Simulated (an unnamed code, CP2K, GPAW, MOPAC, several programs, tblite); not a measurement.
BeBr2 (CdI2 type) from semi-empirical methods to plane-wave DFT

BeBr2 (CdI2 type), relaxed with r2SCAN+rVV10 in the unnamed code, was computed with several methods. The symmetry is P-3m1 (No. 164, trigonal); a = 3.485 Å, c = 6.100 Å in the conventional setting, 21.39 Å³ an atom. Be has 6 Br at 2.43 Å; Br has 3 Be at 2.43 Å. (Calculated; spin-unpolarised; the phase may be known or hypothetical.)

```xyz
3
Lattice="3.4853 0.0000 0.0000 -1.7427 3.0184 0.0000 0.0000 0.0000 6.0997" Properties=species:S:1:pos:R:3 pbc="T T T"
Be    0.0000    0.0000    0.0000
Br    0.0000    2.0123    1.3663
Br    1.7427    1.0061    4.7334
```

Gaps and times are for a single point on this cell; volume and bulk modulus come from each method's own relaxation or energy curve at fixed shape, which is too stiff where a cell has free coordinates or axes. Times are rough, from shared hosts (Arm Neoverse N1), and each method has its own mesh and cell size. A double dagger marks a value from a curve with shape and coordinates held. PM6 (MOPAC), PM7 (MOPAC), GFN1-xTB (tblite), GFN2-xTB (tblite) treat a cluster of cells at its zone centre, which samples few k points: where these miss a band edge, the gap comes out too large for that reason alone. Gaps from k meshes are read at a limited set of points (mesh, symmetry points, PBE's band edges), so each method's own least gap may be somewhat smaller. xTB and the PM methods were fitted mostly to molecules, and can miss a solid's gap by electronvolts. Minimal bases can be far off for gaps. Curves at held shape can't give the bulk modulus of a layered or molecular crystal, so none is listed. GLLB-SC's gap includes the derivative discontinuity. d marks a direct gap, i an indirect one (no mark: not told apart), a dash a value that wasn't computed or didn't pass its checks.

```json
{"method": "light PBE (260 eV and a coarse mesh)", "kind": "light plane-wave", "gap (eV)": "4.25 i", "own volume (Å³/atom)": "21.95‡", "bulk modulus (GPa)": "–", "atoms computed": "3", "processor time": "1.3 s"}
{"method": "GFN1-xTB (tblite)", "kind": "tight binding", "gap (eV)": "4.37", "own volume (Å³/atom)": "23.20‡", "bulk modulus (GPa)": "–", "atoms computed": "54", "processor time": "–"}
{"method": "GFN2-xTB (tblite)", "kind": "tight binding", "gap (eV)": "6.17", "own volume (Å³/atom)": "23.22‡", "bulk modulus (GPa)": "–", "atoms computed": "54", "processor time": "–"}
{"method": "PBE", "kind": "semilocal", "gap (eV)": "4.23 i", "own volume (Å³/atom)": "–", "bulk modulus (GPa)": "–", "atoms computed": "3", "processor time": "7.4 s"}
{"method": "PBE/SZV (CP2K)", "kind": "small basis", "gap (eV)": "3.43 i", "own volume (Å³/atom)": "–", "bulk modulus (GPa)": "–", "atoms computed": "3", "processor time": "–"}
{"method": "PM7 (MOPAC)", "kind": "semi-empirical", "gap (eV)": "9.86", "own volume (Å³/atom)": "–", "bulk modulus (GPa)": "–", "atoms computed": "54", "processor time": "–"}
{"method": "PBE/single zeta (GPAW)", "kind": "small basis", "gap (eV)": "3.36 i", "own volume (Å³/atom)": "–", "bulk modulus (GPa)": "–", "atoms computed": "3", "processor time": "–"}
{"method": "PM6 (MOPAC)", "kind": "semi-empirical", "gap (eV)": "8.27", "own volume (Å³/atom)": "–", "bulk modulus (GPa)": "–", "atoms computed": "54", "processor time": "–"}
{"method": "PBE/DZVP (CP2K)", "kind": "small basis", "gap (eV)": "4.35 i", "own volume (Å³/atom)": "–", "bulk modulus (GPa)": "–", "atoms computed": "3", "processor time": "–"}
{"method": "r2SCAN", "kind": "semilocal", "gap (eV)": "4.82 i", "own volume (Å³/atom)": "–", "bulk modulus (GPa)": "–", "atoms computed": "3", "processor time": "19 s"}
{"method": "GLLB-SC (GPAW)", "kind": "model potential", "gap (eV)": "6.82", "own volume (Å³/atom)": "–", "bulk modulus (GPa)": "–", "atoms computed": "3", "processor time": "–"}
```

Against r2SCAN (4.82 eV) and with closed or daggered gaps left aside, the nearest gap at the points sampled is that of GFN1-xTB (tblite) (-0.45 eV) and the farthest that of PM7 (MOPAC) (+5.04 eV). r2SCAN is only a yardstick of convenience: semilocal gaps usually lie below measured ones, which GLLB-SC and hybrids aim to mend.

Spin-orbit coupling is left out.
